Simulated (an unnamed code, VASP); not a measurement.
# Cross-check of TaInSe3 between VASP and the unnamed code

Aim: how closely do two programs agree when they are given the same cell, functional and k mesh? The cell is generated by rule, not measured, and may not be a known phase. The cell is taken from a series of runs on this material, whose earlier steps may have relaxed, scaled, displaced or heated it; both programs get it as it stands.

Method: plane waves, with VASP 6.6.1 beside it; PBEsol, in the unnamed code.

The structure was built from a prototype and need not be the compound's stable phase.

### 1. Starting point

The structure is orthorhombic, space group Imma (No. 74). Conventional cell: a = 7.098 Å, b = 10.039 Å, c = 7.098 Å, α = 90.00°, β = 90.00°, γ = 90.00°. Nearest to In lie 5 Se at 3.41 to 3.48 Å. Nearest to Ta lie 6 Se at 2.51 Å. Nearest to Se lie 2 Ta at 2.51 Å and 1 In at 3.41 Å. Nearest to Se lie 2 Ta at 2.51 Å. Farther neighbours and most contacts between anions are not listed.

As a file:

```
In Ta Se
1.0
     5.01925    5.01925    0.00000
     5.01925    0.00000    5.01925
     5.01925    0.00000   -5.01925
In Ta Se
2 2 6
Direct
  0.00000 0.00000 0.00000
  0.00000 0.50000 0.50000
  0.50000 0.25000 0.75000
  0.50000 0.75000 0.25000
  0.48028 0.01972 0.01972
  0.51972 0.48028 0.48028
  0.00000 0.50986 0.99014
  0.00000 0.99014 0.50986
  0.50000 0.50986 0.99014
  0.50000 0.99014 0.50986
```

### 2. VASP: single point, PBEsol, pair 1

With cell and atoms fixed, the geometry can't cause a difference; cores, projectors, grids and the points listed under the comparison can.

Lines of VASP's logs that name or quote its potential files are left out.

INCAR

```
SYSTEM = TaInSe3
PREC = Accurate
ENCUT = 500
EDIFF = 1E-06
NELM = 120
ISMEAR = 1
SIGMA = 0.15
LREAL = .FALSE.
ALGO = Normal
GGA = PS
NBANDS = 52
LASPH = .TRUE.
LORBIT = 11
LWAVE = .FALSE.
LCHARG = .FALSE.
ISIF = 2
GGA_COMPAT = .FALSE.
KPAR = 2
```

POSCAR

```
TaInSe3
1.0
    5.0192521560      5.0192521560      0.0000000000
    5.0192521560      0.0000000000      5.0192521560
    5.0192521560      0.0000000000     -5.0192521560
In Ta Se
2 2 6
Direct
    0.0000000000      0.0000000000      0.0000000000
    0.0000000000      0.5000000000      0.5000000000
    0.5000000000      0.2500000000      0.7500000000
    0.5000000000      0.7500000000      0.2500000000
    0.4802769524      0.0197230476      0.0197230476
    0.5197230476      0.4802769524      0.4802769524
    0.0000000000      0.5098615238      0.9901384762
    0.0000000000      0.9901384762      0.5098615238
    0.5000000000      0.5098615238      0.9901384762
    0.5000000000      0.9901384762      0.5098615238
```

KPOINTS

```
Automatic mesh
0
Gamma
6 6 6
0 0 0
```

PAW data sets: In_d, Ta_pv and Se (PBE family, release 64).

Run with:

```console
$ mpirun -np 2 vasp_std
```

Numbers of over 12 decimals in the logs are rounded to 6 here.

Log:

```text
[banner, memory and clock lines left out]
running    2 mpi-ranks, on    1 nodes
 distrk:  each k-point on    1 cores,    2 groups
 distr:  one band on    1 cores,    1 groups

 POSCAR found type information on POSCAR InTaSe
 POSCAR found :  3 types and      10 ions
|                                                                             |
|               ----> ADVICE to this user running VASP <----                  |
|                                                                             |
|     You enforced a specific xc type in the INCAR file but a different       |
|     [... a line on the potential file left out ...]
|     I HOPE YOU KNOW WHAT YOU ARE DOING!                                     |
|                                                                             |

 LDA part: xc-table for (Slater+PW92), standard interpolation
 POSCAR, INCAR and KPOINTS ok, starting setup
 FFT: planning ... GRIDC
 FFT: planning ... GRID_SOFT
 FFT: planning ... GRID
 WAVECAR not read
 entering main loop
       N       E                     dE             d eps       ncg     rms          rms(c)
DAV:   1     0.810495526220E+03    0.81050E+03   -0.37269E+04  4792   0.158E+03
DAV:   2     0.583758210708E+02   -0.75212E+03   -0.72503E+03  5032   0.415E+02
DAV:   3    -0.541352850197E+02   -0.11251E+03   -0.10729E+03  6040   0.160E+02
DAV:   4    -0.615817045171E+02   -0.74464E+01   -0.73453E+01  5824   0.396E+01
DAV:   5    -0.619319817429E+02   -0.35028E+00   -0.34912E+00  7076   0.909E+00    0.230E+01
DAV:   6    -0.582868851377E+02    0.36451E+01   -0.21752E+01  6612   0.182E+01    0.969E+00
DAV:   7    -0.577952689520E+02    0.49162E+00   -0.32717E+00  6020   0.807E+00    0.678E+00
DAV:   8    -0.576615238914E+02    0.13375E+00   -0.74418E-01  6504   0.415E+00    0.854E-01
DAV:   9    -0.576570478349E+02    0.44761E-02   -0.75847E-02  6036   0.131E+00    0.356E-01
DAV:  10    -0.576568277161E+02    0.22012E-03   -0.67548E-03  6412   0.494E-01    0.266E-01
DAV:  11    -0.576572694579E+02   -0.44174E-03   -0.26667E-03  7100   0.210E-01    0.131E-01
DAV:  12    -0.576569195964E+02    0.34986E-03   -0.11230E-03  5800   0.137E-01    0.180E-02
DAV:  13    -0.576569250827E+02   -0.54862E-05   -0.85696E-05  6248   0.396E-02    0.122E-02
DAV:  14    -0.576569256885E+02   -0.60582E-06   -0.11200E-05  5988   0.180E-02    0.478E-03
DAV:  15    -0.576569254001E+02    0.28837E-06   -0.28842E-06  4228   0.742E-03
   1 F= -.57656925E+02 E0= -.57652402E+02  d E =-.135705E-01
```

Hardware: 2 MPI ranks of AMD EPYC 7R43 (Zen 3), shared host.

Parts of OUTCAR (step 2):

```text
ion  position               nearest neighbor table
   1  0.000  0.000  0.000-   6 3.41
   2  0.000  0.500  0.500-   5 3.41
   3  0.500  0.250  0.750-   8 2.51   9 2.51  10 2.51   7 2.51   5 2.51   6 2.51
   4  0.500  0.750  0.250-   7 2.51   9 2.51  10 2.51   8 2.51   5 2.51   6 2.51
   5  0.480  0.020  0.020-   3 2.51   4 2.51   2 3.41
   6  0.520  0.480  0.480-   3 2.51   4 2.51   1 3.41
   7  0.000  0.510  0.990-   3 2.51   4 2.51
   8  0.000  0.990  0.510-   4 2.51   3 2.51
   9  0.500  0.510  0.990-   3 2.51   4 2.51
  10  0.500  0.990  0.510-   3 2.51   4 2.51

  LATTYP: Found a face centered cubic cell.
 ALAT       =    10.0385043120

 Subroutine GETGRP returns: Found  8 space group operations
 (whereof  4 operations were pure point group operations)

The static configuration has the point symmetry C_2v.
 The point group associated with its full space group is D_2h.

 Found     46 irreducible k-points:

   k-points           NKPTS =     46   k-points in BZ     NKDIM =     46   number of bands    NBANDS=     52

   dimension x,y,z NGX =    54 NGY =   54 NGZ =   54
   dimension x,y,z NGXF=   108 NGYF=  108 NGZF=  108

   ENCUT  =  500.0 eV  36.75 Ry    6.06 a.u.  12.94 12.94 12.94*2*pi/ulx,y,z

   NELECT =      84.0000    total number of electrons

 k-points in reciprocal lattice and weights: Automatic mesh
   0.00000000  0.00000000  0.00000000       0.005
   0.16666667  0.00000000  0.00000000       0.019
   0.00000000 -0.16666667  0.16666667       0.009
   0.33333333  0.00000000  0.00000000       0.019
   0.00000000 -0.33333333  0.33333333       0.009
   0.50000000  0.00000000  0.00000000       0.009
   0.00000000  0.50000000  0.50000000       0.005
   0.00000000  0.16666667  0.00000000       0.019
  -0.16666667 -0.16666667  0.00000000       0.019
[...]
0.16666667  0.50000000  0.33333333       0.037
   0.50000000 -0.16666667  0.33333333       0.019

 average (electrostatic) potential at core
       1 -96.5911       2 -96.5911       3 -39.6350       4 -39.6350       5 -53.9708
       6 -53.9708       7 -53.9872       8 -53.9872       9 -53.9872      10 -53.9872

 E-fermi :   3.9423

 k-point     1 :       0.0000    0.0000    0.0000
  band No.  band energies     occupation
    ...
     38       3.2355      2.00000
     39       3.2396      2.00000
     40       3.2466      2.00000
     41       3.2562      2.00000
     42       3.2692      2.00000
     43       4.1360     -0.06967
     44       4.1751     -0.05063
     45       4.1899     -0.04148
     46       5.4598     -0.00000
     47       5.5481     -0.00000
    ...

 k-point     2 :       0.1667    0.0000    0.0000
  band No.  band energies     occupation
    ...
     38       3.0857      2.00000
     39       3.0925      2.00000
     40       3.2702      2.00000
     41       3.7195      2.05655
     42       3.7266      2.06059
     43       4.1367     -0.06951
     44       4.3299     -0.00158
     45       4.3325     -0.00146
     46       5.4355     -0.00000
     47       5.5677     -0.00000
    ...

 k-point     3 :       0.0000   -0.1667    0.1667
  band No.  band energies     occupation
    ...
     38       3.0776      2.00000
     39       3.0785      2.00000
     40       3.2539      2.00000
     41       3.6986      2.04385
     42       3.7638      2.07053
     43       4.1526     -0.06341
     44       4.3293     -0.00161
     45       4.3547     -0.00071
     46       5.4394     -0.00000
     47       5.5369     -0.00000
    ...

  Total       -0.0679683     -0.0679683     -0.0658713     -0.0726568      0.0000000      0.0000000
  in kB       -0.4305957     -0.4305957     -0.4173110     -0.4602990      0.0000000      0.0000000
  external PRESSURE =      -0.4261675 kB  Pullay stress =       0.0000000 kB

  energy-cutoff  :      500.00
  volume of cell :      252.90
      direct lattice vectors                 reciprocal lattice vectors
     5.019252156  5.019252156  0.000000000     0.000000000  0.199232868  0.000000000
     5.019252156  0.000000000  5.019252156     0.099616434 -0.099616434  0.099616434
     5.019252156  0.000000000 -5.019252156     0.099616434 -0.099616434 -0.099616434

 POSITION                                       TOTAL-FORCE (eV/Angst)
 -----------------------------------------------------------------------------------
      0.00000      0.00000      0.00000        -0.000787      0.000787      0.000000
      5.01925      0.00000      0.00000         0.000787     -0.000787      0.000000
      7.52888      2.50963     -2.50963         0.000000      0.000000     -0.000000
      7.52888      2.50963      2.50963         0.000000      0.000000     -0.000000
      2.60862      2.41063      0.00000         0.137136     -0.137136      0.000000
      7.42988      2.60862      0.00000        -0.137136      0.137136      0.000000
      7.52888      0.00000     -2.41063         0.000000      0.000000      0.140631
      7.52888      0.00000      2.41063         0.000000     -0.000000     -0.140631
     10.03850      2.50963     -2.41063         0.000000      0.000000      0.140631
     10.03850      2.50963      2.41063         0.000000      0.000000     -0.140631
 -----------------------------------------------------------------------------------
    total drift:                               -0.000000     -0.000000     -0.000000

  FREE ENERGIE OF THE ION-ELECTRON SYSTEM (eV)
  ---------------------------------------------------
  free  energy   TOTEN  =       -57.6569254001 eV

  energy  without entropy=      -57.6433549306  energy(sigma->0) =      -57.65240191

 total charge
# of ion       s       p       d       tot
------------------------------------------
    1        1.160   0.161   9.850  11.171
    2        1.160   0.161   9.850  11.171
    3        0.304   6.190   2.281   8.774
    4        0.304   6.190   2.281   8.774
    5        1.459   2.386   0.034   3.878
    6        1.459   2.386   0.034   3.878
    7        1.459   2.385   0.034   3.878
    8        1.459   2.385   0.034   3.878
    9        1.459   2.385   0.034   3.878
   10        1.459   2.385   0.034   3.878
--------------------------------------------------
tot         11.679  27.015  24.468  63.162

[... 3 further parts left out ...]
```

The run ends at a pressure of -0.04 GPa, with forces up to 0.19 eV/Å.

### 3. The unnamed code: single point, PBEsol, pair 1

The unnamed code runs on its default PAW (the set named soft_2) files.

The same cell, functional, mesh and smearing now go to the unnamed code, which takes its cutoff from its data sets.

input.yaml

```yaml
crystal:
  lattice:
    - [5.019252156, 5.019252156, 0.0]
    - [5.019252156, 0.0, 5.019252156]
    - [5.019252156, 0.0, -5.019252156]
  atoms:
    - { symbol: In, position: [0.0, 0.0, 0.0] }
    - { symbol: In, position: [0.0, 0.5, 0.5] }
    - { symbol: Ta, position: [0.5, 0.25, 0.75] }
    - { symbol: Ta, position: [0.5, 0.75, 0.25] }
    - { symbol: Se, position: [0.4802769524, 0.0197230476, 1.0197230476] }
    - { symbol: Se, position: [0.5197230476, 0.4802769524, 0.4802769524] }
    - { symbol: Se, position: [0.0, 0.5098615238, -0.0098615238] }
    - { symbol: Se, position: [0.0, -0.0098615238, 0.5098615238] }
    - { symbol: Se, position: [0.5, 0.5098615238, -0.0098615238] }
    - { symbol: Se, position: [0.5, -0.0098615238, 0.5098615238] }
kpoints:
  mp_grid: { grid: [6, 6, 6] }
hamiltonian:
  xc: pbesol
scf:
  occupations: { method: methfessel_paxton, width: 0.15 }
output:
  forces: true
  stress: true
  eigenvalues: true
```

Run with:

```console
$ dft run input.yaml --threads 8 --pin off --max-ram 14336MiB --backend cpu --events-out ev --progress --plain --runs-dir out
```

Log:

```text
Engine: dft, aarch64-unknown-linux-gnu
Pseudopotentials: kind: paw
Pseudopotential: In, paw, valence charge 13, recommended cutoff 420 eV (normal), In.paw
Pseudopotential: Ta, paw, valence charge 13, recommended cutoff 420 eV (normal), Ta.paw
Pseudopotential: Se, paw, valence charge 16, recommended cutoff 420 eV (normal), Se.paw
Functional definition: PBEsol
  exchange = pbesol_x
  correlation = pbesol_c
Crystal: 10 atoms, lattice volume = 252.899 Å³
Basis set: ecut = 420 eV, 4957 PW (Γ), exchange–correlation on 96×96×96 points (8 copies of the dense FFT grid, shifted against one another)
Bands: 89, of which v1, the nominal top of the filled ones, is band 74 counted from 1 (73 counted from 0)
Symmetry: 8 space group operations
Space group: Imma (ITA 74), of the structure as read, at distance tolerance 6.3e-5 Å
k-points: 46 of 216
Non-local potential: In, projectors of the file, l = 0: 2, l = 1: 2, l = 2: 2, l = 3: 2
Non-local potential: Ta, projectors of the file, l = 0: 3, l = 1: 2, l = 2: 2, l = 3: 1
Non-local potential: Se, projectors of the file, l = 0: 2, l = 1: 2, l = 2: 3, l = 3: 1
PAW form: soft (Blöchl's): semilocal exchange-correlation on the pseudo side does not see the compensation charge
PAW frozen core: In, regenerated for the run's functional, and the local potential with it (the file was generated under x = pbe(κ = 0.804, μ = 0.219515), c = pbe(β = 0.066725))
PAW frozen core: Ta, regenerated for the run's functional, and the local potential with it (the file was generated under x = pbe(κ = 0.804, μ = 0.219515), c = pbe(β = 0.066725))
PAW frozen core: Se, regenerated for the run's functional, and the local potential with it (the file was generated under x = pbe(κ = 0.804, μ = 0.219515), c = pbe(β = 0.066725))
PAW one-centre angular grid: In, 590 points (default); XC on 64 Gauss nodes
PAW one-centre angular grid: Ta, 590 points (default); XC on 64 Gauss nodes
PAW one-centre angular grid: Se, 590 points (default); XC on 64 Gauss nodes
Initial density: superposition of atomic densities (neutral atoms: chi_scale 0, normalization atom), corrected by the library's trained network
Initial wavefunctions: pseudopotential atomic-orbital guess
Functional: x = pbesol(κ = 0.804, μ = 0.123457), c = pbesol(β = 0.046)
SCF iter   1: F=—  HF=-63212.592337 eV  |F-HF|=—  |Δ(HF+E_count)|=         —  Δρ=3.64e-3  dr2=5.47e-2  ethr=1.77e-3  ⟨swp⟩=6.0  Hψ=14226  notcnv=0  defer=1
preconditioner: auto → LDOS  [metal: Δε(μ)=0.003 eV  Ē_g=10.349 eV  σ=0.150 eV  W_gap=0.02  n_scr=58 (ndim 8)  ℏωp=19.8 eV  f_vac=0.019  D(μ)=6.35/eV (n_scr^D=50)  β→1.0]
SCF iter   2: F=—  HF=-63212.580362 eV  |F-HF|=—  |Δ(HF+E_count)|=   1.20e-2  S|Δr|=    0.00e0  Δρ=1.43e-3  dr2=6.48e-3  ethr=3.70e-5  ⟨swp⟩=2.0  Hψ=8061  notcnv=0  defer=2
SCF iter   3: F=—  HF=-63212.576988 eV  |F-HF|=—  |Δ(HF+E_count)|=   3.37e-3  S|Δr|=    0.00e0  Δρ=4.03e-4  dr2=8.44e-4  ethr=4.38e-6  ⟨swp⟩=2.0  Hψ=7095  notcnv=0  defer=2
SCF iter   4: F=—  HF=-63212.576657 eV  |F-HF|=—  |Δ(HF+E_count)|=   3.31e-4  S|Δr|=    0.00e0  Δρ=7.62e-5  dr2=2.03e-5  ethr=5.70e-7  ⟨swp⟩=2.0  Hψ=7085  notcnv=0  defer=2
SCF iter   5: F=—  HF=-63212.576529 eV  |F-HF|=—  |Δ(HF+E_count)|=   1.29e-4  S|Δr|=    0.00e0  Δρ=2.15e-5  dr2=1.23e-6  ethr=1.37e-8  ⟨swp⟩=2.0  Hψ=4704  notcnv=0  defer=2
SCF iter   6: F=—  HF=-63212.576529 eV  |F-HF|=—  |Δ(HF+E_count)|=   4.86e-7  S|Δr|=    0.00e0  Δρ=7.15e-6  dr2=2.70e-7  ethr=6.76e-11  ⟨swp⟩=9.9  Hψ=19300  notcnv=0
SCF iter   7: F=-63212.576529 eV  HF=-63212.576529 eV  |F-HF|=7.61e-9  |Δ(HF+E_count)|=   6.76e-8  S|Δr|=    0.00e0  Δρ=1.74e-6  dr2=1.24e-8  ethr=6.76e-11  ⟨swp⟩=4.1  Hψ=12740  notcnv=0
SCF 1 converged in 7 iterations: F = -63212.576529 eV  dr2 = 1.24e-8
  greatest PAW one-centre occupation: 1.000 electrons in one spin orbital (limit 2), on the Se atom at site 9 (counted from 0), in its partial waves of l = 2
SCF converged after 7 iterations
Stability not checked: this state was not tested for a lower state beside it, because cold or Methfessel-Paxton smearing, or corrected tetrahedra, fill the levels in a way that the test cannot read (fill_not_monotonic; see scf.lower_state_search)
Free energy (F): -63212.576529 eV
Harris-Foulkes:  -63212.576529 eV  (|F-HF|=7.61e-9)
Internal energy: -63212.562766 eV  (E = F + TS)
E sigma→0 (E₀):  -63212.573088 eV
Entropy (-TS):   -0.013763 eV (-1.376 meV/atom)
Fermi energy:    9.101162 eV
Step filling:    the computed levels leave a gap of 0.0043 eV = 0.0 smearing widths at the electron count; against every level under it full and every level over it empty, smearing changes F+E_penalty+E_count by -8.201 meV and its σ→0 estimate by -4.760 meV
--- Per-component energies (eV) ---
  E_band       = -2750.089011
  E_kinetic    = 1921.728568
  E_local      = -19175.415295  (includes V_loc(G=0)·N_el)
  E_nonlocal   = -2789.985220
  E_hartree    = 8998.590552
  E_xc         = -1481.597060
  E_vxc        = -1195.723981  (∫ρ·V_xc dr)
  E_paw        = -35907.263930  (= ΣΔE_a)
  E_vpaw       = 492.131412  (= ΣTr[D̂ρ^β])
  E_aug_tail   = -0.003303  (compensation charges beyond the density's cutoff)
  E_ewald      = -14785.566880
  E_core_change = 6.949801  (= ΣΔE_core)
  E_smearing   = -0.013763  (= −TS)
  E_closure    = -0.000000  (closes the sum)
  Σ components = -63212.576529   (vs F -63212.576529, Δ=0.00e0)
--- Forces (eV/Å), atoms counted from 1 ---
  atom   1  In    -0.00077923     0.00077923     0.00000000
  atom   2  In     0.00077923    -0.00077923     0.00000000
  atom   3  Ta     0.00000000     0.00000000     0.00000000
  atom   4  Ta     0.00000000     0.00000000     0.00000000
  atom   5  Se     0.13518870    -0.13518870     0.00000000
  atom   6  Se    -0.13518870     0.13518870     0.00000000
  atom   7  Se     0.00000000     0.00000000     0.13874630
  atom   8  Se     0.00000000     0.00000000    -0.13874630
  atom   9  Se    -0.00000000    -0.00000000     0.13874630
  atom  10  Se    -0.00000000    -0.00000000    -0.13874630
  max |Σ_I F_I| component: 4.34e-19 eV/Å
--- Stress (GPa, compression-positive) ---
       -0.203145      -0.045946       0.000000
       -0.045946      -0.203145       0.000000
        0.000000       0.000000      -0.202028
  P = ⅓ Tr σ = -0.2028 GPa (-2.028 kbar)
--- Band table (eV; the first three rows and the last of 46) ---
  k-point 0: bands = [... 70 lower, 8.3908, 8.4111, 8.4207, 8.4338, 9.2921, 9.3310, 9.3459, 10.6246, ... 11 higher]
  k-point 1: bands = [... 70 lower, 8.1115, 9.0166, 9.0189, 9.0546, 9.1043, 9.1806, 9.2131, 10.6210, ... 11 higher]
  k-point 2: bands = [... 70 lower, 8.1559, 8.5823, 8.6001, 8.8665, 9.7081, 9.7251, 9.8540, 10.2744, ... 11 higher]
  k-point 45: bands = [... 70 lower, 7.7231, 7.7961, 8.6010, 8.8778, 9.5744, 10.6584, 10.9651, 10.9946, ... 11 higher]
```

Run time: 18 s. Hardware: 8 threads of Arm Neoverse N1, shared host.

Reading the cycles: dr2 is the Hartree energy of the density residual (eV), the measure of convergence; HF is the Harris–Foulkes estimate of the energy, which meets the free energy F at convergence.

The run ends at a pressure of -0.20 GPa, with forces up to 0.19 eV/Å.

### 4. Differences

Known differences besides the potentials themselves: the data sets hold 148 valence electrons in the unnamed code (on its default PAW (the set named soft_2) files) and 84 in VASP; the cutoff is 420 eV in the unnamed code and 500 eV in VASP; the unnamed code makes its cores anew for this functional, VASP keeps those of its PBE data sets. Total energies have different zeros and are not compared.

Both answers:

```tsv
quantity	unnamed code	VASP	difference
pressure (GPa)	-0.20	-0.04	-0.16
```

Forces (eV/Å; atoms numbered as in POSCAR):

```tsv
atom	unnamed code x, y, z	VASP x, y, z
In1	-0.001, 0.001, 0.000	-0.001, 0.001, 0.000
In2	0.001, -0.001, 0.000	0.001, -0.001, 0.000
Ta3	0.000, 0.000, 0.000	0.000, 0.000, 0.000
Ta4	0.000, 0.000, 0.000	0.000, 0.000, 0.000
Se5	0.135, -0.135, 0.000	0.137, -0.137, 0.000
Se6	-0.135, 0.135, 0.000	-0.137, 0.137, 0.000
Se7	0.000, 0.000, 0.139	0.000, 0.000, 0.141
Se8	0.000, 0.000, -0.139	0.000, 0.000, -0.141
Se9	0.000, 0.000, 0.139	0.000, 0.000, 0.141
Se10	0.000, 0.000, -0.139	0.000, 0.000, -0.141
```

The forces differ by 1.0 meV/Å r.m.s., which is 1.4 % of the r.m.s. force of 0.072 eV/Å (both taken over all components).

(Part 1 of 2 ends here.)

[Lines on the potential files, build, host, timing and source positions are cut from VASP's logs without a mark.]

[Logs are printed without paths, hosts, clocks, repeated set-up lines and the standing remarks that a program may print on its own settings, such as how far it seeks lower states.]

[Hosts, paths, dates, database ids (printed as entryN), source tags and the programs' standing remarks are cut or masked in the printed files.]

[VASP runs that did not converge can be left out without a line of their own.]
